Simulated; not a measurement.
**Calculated ¹⁷O NMR of the central transition for InBiO₃**

Cell: a COD entry whose atoms were relaxed with PBE, the cell held.

```cif
data_InBiO3
_symmetry_space_group_name_H-M 'Pnma'
_symmetry_Int_Tables_number 62
_cell_length_a 5.9546
_cell_length_b 8.3864
_cell_length_c 5.6018
_cell_angle_alpha 90.000
_cell_angle_beta 90.000
_cell_angle_gamma 90.000
loop_
_atom_site_label
_atom_site_type_symbol
_atom_site_symmetry_multiplicity
_atom_site_Wyckoff_symbol
_atom_site_fract_x
_atom_site_fract_y
_atom_site_fract_z
In In 4 b 0.0000 0.0000 0.5000
Bi Bi 4 c 0.0437 0.7500 0.9864
O9 O 8 d 0.1854 0.4396 0.1736
O17 O 4 c 0.9537 0.7500 0.3697
```

One atom of each set is listed.

Level of theory: DFT, r2SCAN, plane waves and PAW, scalar-relativistic, 500 eV cutoff, Γ-centred 4×3×5 k-points, Fermi–Dirac smearing 0.02 eV.

¹⁷O has I = 5/2 and Q = -25.58 mb (Pyykkö 2018); at 21.1 T its Larmor frequency is ν₀ = 121.8 MHz. Only the quadrupole interaction is simulated: positions count from each site's isotropic chemical shift, and J coupling is left out, as are shift anisotropy and dipolar coupling, which fast spinning averages.

Simulated pattern of one O site (fast magic-angle spinning, Gaussian broadening 0.04 kHz):

```json
{"offset (kHz)": "-1.503", "height": "0"}
{"offset (kHz)": "-1.457", "height": "1"}
{"offset (kHz)": "-1.411", "height": "6"}
{"offset (kHz)": "-1.364", "height": "6"}
{"offset (kHz)": "-1.318", "height": "6"}
{"offset (kHz)": "-1.272", "height": "6"}
{"offset (kHz)": "-1.226", "height": "7"}
{"offset (kHz)": "-1.180", "height": "7"}
{"offset (kHz)": "-1.134", "height": "7"}
{"offset (kHz)": "-1.088", "height": "7"}
{"offset (kHz)": "-1.042", "height": "8"}
{"offset (kHz)": "-0.996", "height": "9"}
{"offset (kHz)": "-0.950", "height": "30"}
{"offset (kHz)": "-0.904", "height": "60"}
{"offset (kHz)": "-0.858", "height": "84"}
{"offset (kHz)": "-0.812", "height": "65"}
{"offset (kHz)": "-0.766", "height": "53"}
{"offset (kHz)": "-0.720", "height": "48"}
{"offset (kHz)": "-0.674", "height": "46"}
{"offset (kHz)": "-0.628", "height": "45"}
{"offset (kHz)": "-0.582", "height": "45"}
{"offset (kHz)": "-0.536", "height": "45"}
{"offset (kHz)": "-0.490", "height": "47"}
{"offset (kHz)": "-0.444", "height": "49"}
{"offset (kHz)": "-0.398", "height": "53"}
{"offset (kHz)": "-0.352", "height": "60"}
{"offset (kHz)": "-0.306", "height": "76"}
{"offset (kHz)": "-0.260", "height": "100"}
{"offset (kHz)": "-0.214", "height": "76"}
{"offset (kHz)": "-0.168", "height": "47"}
{"offset (kHz)": "-0.122", "height": "4"}
{"offset (kHz)": "-0.076", "height": "0"}
```

(1) Which |C_Q| and η does the pattern imply?

Results:

(1) The pattern spans 1.29 kHz before broadening and its centre of gravity is at -0.578 kHz, which fixes P_Q; the places of the horns and steps fix η. That gives P_Q = 3.43 MHz, |C_Q| = 3.42 MHz and η = 0.13, the values that the calculation gives site O17 (2 Bi at 2.21–2.57 Å, 2 In at 2.24 Å). The other sites have |C_Q| = 3.08 MHz. The sign of C_Q can't be read from the pattern.

At this cell the principal stresses reach 5 GPa in size with r2SCAN, which can matter for small gradients. The largest force is 0.3 eV/Å, so the atoms aren't at the calculated equilibrium and relaxing them would move these values. Without spin–orbit coupling the gradients at and beside Bi can be off by some per cent, at some sites by more.

The run took 2.1 min of wall time (2.1 min of CPU time) and 1.3 GiB at its peak, on 1 thread of Arm Neoverse V1 (aarch64; 8 cores open to the job, memory cap 3.0 GiB, no GPU), a shared host with a load of 0.4 a core.
